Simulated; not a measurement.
I need a comparison of enthalpies under pressure of two structures of LiRe3. Use the program through its Python package. Level of theory (first run): PBE, PAW, cutoff 517 eV, 5×5×5 k-points, Fermi-Dirac smearing of 0.05 eV.

Script `transition_lire3.py`:
```python
'''Pressure at which two phases of LiRe3 cross.'''

import warnings

import dft as az
import numpy as np
import pandas as pd

K_SPACING = 0.3
SMEARING = 'fermi_dirac'
WIDTH_EV = 0.05


def reo3(first, second, a):
    return (
        az.Lattice.cubic(a)
        .space_group(221)
        .atom(first, (0, 0, 0))
        .atom(second, (0.5, 0, 0))
    )


def cu3au(a_site, b_site, a):
    return (
        az.Lattice.cubic(a)
        .space_group(221)
        .atom(a_site, (0, 0, 0))
        .atom(b_site, (0, 0.5, 0.5))
    )


def ground_state(name, crystal, pressure=0.0):
    calc = (
        crystal.calculation()
        .basis(38 * az.Ry)
        .kpoints(spacing=K_SPACING)
        .occupations(SMEARING, width=WIDTH_EV)
    )
    calc = calc.relax(force_tolerance=0.02, max_steps=40, cell=True, pressure=pressure)
    return calc.run(threads=1, backend='cpu')


def volume_per_atom(outcome):
    return abs(np.linalg.det(outcome.lattice.cell_ang)) / len(outcome.lattice.sites)


def main() -> None:
    warnings.simplefilter('ignore', az.DeckWarning)

    phases = {}
    phases['ReO3'] = reo3('Li', 'Re', 4.2)
    phases['Cu3Au'] = cu3au('Li', 'Re', 3.85)

    # H = E + PV, with 1 eV per cubic angstrom equal to 160.2 GPa
    pressures = [0, 5, 10, 20]
    enthalpy, volume = {name: [] for name in phases}, {name: [] for name in phases}
    for p in pressures:
        for name, crystal in phases.items():
            o = ground_state(name, crystal, pressure=p)
            volume[name].append(volume_per_atom(o))
            enthalpy[name].append(o.report['energy_sigma0_ev'] / len(o.lattice.sites) + p * volume[name][-1] / 160.21766)
    gap = np.array(enthalpy['Cu3Au']) - np.array(enthalpy['ReO3'])
    rows = [(p, va, vb, 1000 * d) for p, va, vb, d in zip(pressures, volume['ReO3'], volume['Cu3Au'], gap)]
    print(pd.DataFrame(rows, columns=['P (GPa)', 'V ReO3 (A^3/atom)', 'V Cu3Au (A^3/atom)', 'H(Cu3Au) - H(ReO3) (meV/atom)']).round(4).to_string(index=False))
    crossings = [p0 - g0 * (p1 - p0) / (g1 - g0) for p0, p1, g0, g1 in zip(pressures, pressures[1:], gap, gap[1:]) if g0 * g1 < 0]
    print('crossing near', [round(float(p), 1) for p in crossings], 'GPa') if crossings else print('no crossing in this range')


if __name__ == '__main__':
    main()
```

```console
$ python transition_lire3.py
 P (GPa)  V ReO3 (A^3/atom)  V Cu3Au (A^3/atom)  H(Cu3Au) - H(ReO3) (meV/atom)
       0            17.0164             14.1341                     -2158.5539
       5            16.5193             13.8684                     -2244.4555
      10            16.0906             13.6294                     -2323.8755
      20            15.3805             13.2051                     -2467.7598
no crossing in this range
```

What to keep in mind:
- Total energies depend on the potentials; only differences at equal settings carry meaning.
- At a fixed pressure a relaxation lowers the enthalpy F + PV, while F alone can rise.
- For the metals among these phases the mesh is modest: differences between phases can be off by up to 40 meV an atom.
- Spin-orbit coupling, which matters for elements this heavy, is left out.
- No functional is typed, so the default, PBE, holds.
- Only these two structures are compared, at zero temperature and with their symmetry kept; either may be hypothetical, and another phase may be lower than both. Differences under about 40 meV an atom lie within the error of mesh and functional.
- The cells are prototypes set up for this calculation and needn't exist.
- The whole script took 85 s on 1 thread of Arm Neoverse V1, on a shared host, peak memory 0.48 GiB.

(Lines on the test bed's own set-up are left out of the output.)
